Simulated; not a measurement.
Input

```yaml
crystal:
  lattice:
    - [2.3127522488, 0.0, 0.0]
    - [0.0, 2.3127522488, 0.0]
    - [0.0, 0.0, 2.3127522488]
  atoms:
    - { symbol: Fe, position: [0.0, 0.0, 0.0] }
hamiltonian:
  xc: revpbe
  pseudopotentials:
    kind: paw
    paw:
      Fe: "pseudopotentials/Fe.paw"
basis:
  ecutwfc: 420
  fft_grid_basis: typed
kpoints:
  mp_grid: { grid: [15, 15, 15], shift: [0, 0, 0] }
magnetization:
  spin_polarized: false
scf:
  occupations: { method: fermi_dirac, width: 0.1 }
  lower_state_search: "off"
output:
  stress: true
```

Terminal output

```
Engine: dft, aarch64-unknown-linux-gnu
Pseudopotentials: kind: paw
Pseudopotential: Fe, paw, valence charge 16, recommended cutoff 420 eV (normal) 
Functional definition: revPBE
  parameter kappa = 1.245
  parameter beta = 0.06672455060314922
  exchange = pbe_x(kappa = kappa, mu = beta*pi^2/3)
  correlation = pbe_c(beta = beta)
Crystal: 1 atoms, lattice volume = 12.371 Å³
Basis set: ecut = 420 eV, 251 PW (Γ)
Bands: 12, of which v1, the nominal top of the filled ones, is band 8 counted from 1 (7 counted from 0)
Symmetry: 48 space group operations
Space group: Pm-3m (ITA 221), of the structure as read, at distance tolerance 2.3e-5 Å
k-points: 120 of 3375
Non-local potential: Fe, projectors of the file, l = 0: 3, l = 1: 2, l = 2: 3, l = 3: 1
PAW form: soft (Blöchl's): semilocal exchange-correlation on the pseudo side does not see the compensation charge
PAW frozen core: Fe, regenerated for the run's functional, and the local potential with it (the file was generated under x = pbe(κ = 0.804, μ = 0.2195149727645171), c = pbe(β = 0.06672455060314922))
PAW one-centre angular grid: Fe, 590 points (default); XC on 64 Gauss nodes
Initial density: superposition of atomic densities (neutral atoms: chi_scale 0, normalization atom), corrected by the library's trained network
Initial wavefunctions: pseudopotential atomic-orbital guess
Functional: x = revpbe(κ = 1.245, μ = 0.2195149727645171), c = pbe(β = 0.06672455060314922)
SCF iter   1: F=—  HF=-4482.765449 eV  |F-HF|=—  |Δ(HF+E_count)|=         —  Δρ=2.55e-3  dr2=6.12e-4  ethr=1.77e-3  ⟨swp⟩=4.6  Hψ=7176  notcnv=0
SCF iter   2: F=—  HF=-4482.765534 eV  |F-HF|=—  |Δ(HF+E_count)|=   8.51e-5  Δρ=1.72e-3  dr2=2.95e-4  ethr=3.82e-6  ⟨swp⟩=2.2  Hψ=3006  notcnv=0
SCF iter   3: F=—  HF=-4482.765608 eV  |F-HF|=—  |Δ(HF+E_count)|=   7.35e-5  Δρ=1.35e-4  dr2=2.18e-6  ethr=1.85e-6  ⟨swp⟩=2.2  Hψ=1869  notcnv=0
SCF iter   4: F=—  HF=-4482.765600 eV  |F-HF|=—  |Δ(HF+E_count)|=   7.79e-6  Δρ=5.01e-5  dr2=1.56e-7  ethr=1.36e-8  ⟨swp⟩=2.3  Hψ=2413  notcnv=0
iter 5 did not close the SCF: its close was put off for the readings that it lacked (scf_convergence_deferred on its scf_iter line)
SCF iter   5: F=-4482.765600 eV  HF=-4482.765600 eV  |F-HF|=2.28e-9  |Δ(HF+E_count)|=   7.08e-8  Δρ=1.35e-5  dr2=1.11e-8  ethr=9.76e-10  ⟨swp⟩=2.4  Hψ=2527  notcnv=0
SCF iter   6: F=-4482.765600 eV  HF=-4482.765600 eV  |F-HF|=5.58e-10  |Δ(HF+E_count)|=  6.91e-11  Δρ=4.12e-6  dr2=8.33e-10  ethr=6.93e-11  ⟨swp⟩=2.3  Hψ=4395  notcnv=0
SCF 1 converged in 6 iterations: F = -4482.765600 eV  dr2 = 8.33e-10
SCF converged after 6 iterations
Free energy (F): -4482.765600 eV
Harris-Foulkes:  -4482.765600 eV  (|F-HF|=5.58e-10)
Internal energy: -4482.681905 eV  (E = F + TS)
E sigma→0 (E₀):  -4482.723752 eV
Entropy (-TS):   -0.083696 eV (-83.696 meV/atom)
Fermi energy:    16.968861 eV
--- Per-component energies (eV) ---
  E_band       = -238.705899
  E_kinetic    = 353.241438
  E_local      = -2250.824513  (includes V_loc(G=0)·N_el)
  E_nonlocal   = 217.430753
  E_hartree    = 946.298772
  E_xc         = -117.643874
  E_vxc        = -151.329182  (∫ρ·V_xc dr)
  E_paw        = -1369.958500  (= ΣΔE_a)
  E_vpaw       = -299.824417  (= ΣTr[D̂ρ^β])
  E_aug_tail   = 0.000801  (compensation charges beyond the density's cutoff)
  E_ewald      = -2261.192466
  E_core_change = -0.034316  (= ΣΔE_core)
  E_smearing   = -0.083696  (= −TS)
  E_closure    = 0.000000  (closes the sum)
  Σ components = -4482.765600   (vs F -4482.765600, Δ=0.00e0)
--- Stress (GPa, compression-positive) ---
       -6.970109       0.000000       0.000000
       -0.000000      -6.970109       0.000000
        0.000000       0.000000      -6.970109
  P = ⅓ Tr σ = -6.9701 GPa (-69.701 kbar)
```

Run time: the revPBE equation of state behind this took 0.63 s of wall time on 2 threads of Arm Neoverse V2. The host was shared, and the program was a development build.
